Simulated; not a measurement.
# Two states of CrBrO

```
CELL_PARAMETERS angstrom
3.96442 0.02897 -0.14491
0.02424 3.27341 0.02248
-0.31360 0.05814 8.27276
ATOMIC_POSITIONS crystal
Cr 0.22575 0.25809 0.09447
Cr 0.73743 0.75521 0.89473
O 0.27034 0.73064 0.95424
O 0.76489 0.21367 0.03580
Br 0.25172 0.73643 0.33018
Br 0.77180 0.22700 0.68822
```

Single point with PBE, with U_eff = 4.15 eV on Cr d (all-electron-ortho-atomic projectors). Cutoff 420 eV, PAW datasets, 5×6×2 (shifted by 0.5, 0, 0 steps) k mesh, fermi-dirac filling (width 0.1 eV).

State A: Cr1 up, Cr2 up (collinear spin). State B: Cr1 up, Cr2 down (collinear spin).

Question: Compare the two self-consistent states.

Answer: State A is lower by 3.4 meV an atom at zero smearing.

```csv
state,free energy (meV/atom),largest moment in a small sphere (μB),net moment (μB/cell),gap on mesh (eV),pressure (GPa),largest force (eV/Å)
A,0.0,2.44,6.00,1.42,7.0,2.90
B,3.4,2.41,0.00,1.92,6.8,2.76
```

Origin: a strained cell with displaced atoms, so it need not be a known compound. Caveats: an odd or shifted mesh can miss the band edges, so this level's true gap may be smaller; atoms or cell far from equilibrium.

Time and hardware: of two timed runs behind this (inputs of 6 atoms), the shorter needed 90 s of wall time and the longer 91 s, on one thread (processor not recorded). The program was a development build.
